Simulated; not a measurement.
# 4 guesses for Cs2NdSe and where they end

Computed with DFT PBE, scalar-relativistic, plane waves, PAW, and for the lanthanide a 4f-in-core norm-conserving potential. All cells share a 660 eV cutoff and Γ-centred k meshes spaced at most about 0.3 Å⁻¹ (about 0.25 or finer for metals, 2π included). No spin polarisation in the final relaxations.

Each guess was relaxed in cell and atoms at zero pressure, within the symmetry of its start. All energies are static (0 K, no zero-point motion). Coordination counts Cs or Nd atoms around Se (for each partner element, those within 1.25 times its shortest distance or 1.15 times the sum of covalent radii, where it is the nearest in units of that sum or under 1.3; a plus sign parts groups by distance over the sum of covalent radii).

| guess | made from | start group | V start (Å³/atom) | end group | V end (Å³/atom) | coordination at the end | gap on mesh (eV) | E over the lowest end (meV/atom) |
| --- | --- | --- | --- | --- | --- | --- | --- | --- |
| 1 | random cell | P4/mmm | 45.1 | P4/mmm | 43.4 | Se 10 | 0 | 397 |
| 2 | GaCuO2 type | P6_3/mmc | 36.6 | P6_3/mmc | 50.9 | Se 2 | 0 | 906 |
| 3 | CeFeSb2 type | P4/nmm | 35.8 | P4/nmm | 68.6 | Se 4+4 | 0 | 0 |
| 4 | random cell | P6/mmm | 38.5 | ? | ? | ? | ? | ? |

Guess 4 as it starts:

Space group P6/mmm (No. 191). a = 6.433 Å, b = 6.433 Å, c = 4.294 Å, α = 90.00°, β = 90.00°, γ = 120.00°
| atom | site | symmetry | x | y | z |
| --- | --- | --- | --- | --- | --- |
| Cs | 2c | -6m2 | 0.3333 | 0.6667 | 0.0000 |
| Nd | 1b | 6/mmm | 0.0000 | 0.0000 | 0.5000 |
| Se | 1a | 6/mmm | 0.0000 | 0.0000 | 0.0000 |

Problem. Fill in the missing row: what does this guess relax into, and where does it rank?

Solution. It ends in space group P6/mmm (No. 191), with a = 6.938 Å, c = 5.632 Å, 58.7 Å³/atom and no gap. It lies 90 meV/atom over the lowest end, above guess 3 and below guess 1. Counting Cs or Nd atoms around Se, this end has Se 2+6 and the lowest (guess 3) has Se 4+4.

```
Cs Nd Se
1.0
     6.93835    0.00000    0.00000
    -3.46917    6.00878    0.00000
     0.00000    0.00000    5.63169
Cs Nd Se
2 1 1
Direct
  0.33333 0.66667 0.00000
  0.66667 0.33333 0.00000
  0.00000 0.00000 0.50000
  0.00000 0.00000 0.00000
```

Energies over the elements count from the elements' standard structures at the same level, with no fitted energy shifts.

Problem. Is the lowest end bound against the elements?

Solution. Yes: its formation energy is −0.54 eV/atom. Whether it is stable depends on the other phases of the system, which aren't compared here.

In P6/mmm, P4/mmm an odd number of valence electrons (the lanthanide is held trivalent, its 4f shell in the core) allows no gap without spin; another valence of the lanthanide, a larger cell or a magnetic state could open one. A magnetic state wasn't ruled out in cells without spin, among them P6/mmm, P4/mmm. The reference form of Se is held partly by dispersion forces, which this level lacks. Cells relaxed within their symmetry can be saddle points. A lower structure may well exist outside this small set. Some structure types and database cells were kept out of the candidates from the start, so a known form may be missing.

The lanthanide is trivalent by construction, without f bands, f moments or other valences. The reference runs of the other elements, and any phases without the lanthanide, used 420 eV, which shifts energies against them by under 10 meV/atom. The lanthanide's reference is the lowest of its hcp, dhcp and fcc cells.

Time and hardware: 4 of the runs behind this (PBE cell relaxation; inputs of 4 to 8 atoms) needed 8.7 to 27 min of wall time each, on one thread of Intel Xeon at 2.5 GHz (Skylake/Cascade Lake). Launch command: `dft run input.yaml --threads 1 --pin off --max-ram 2560MiB --backend cpu --events-out ev --progress --plain --runs-dir out`. The hosts were shared, so the times are rough. The program was a development build.
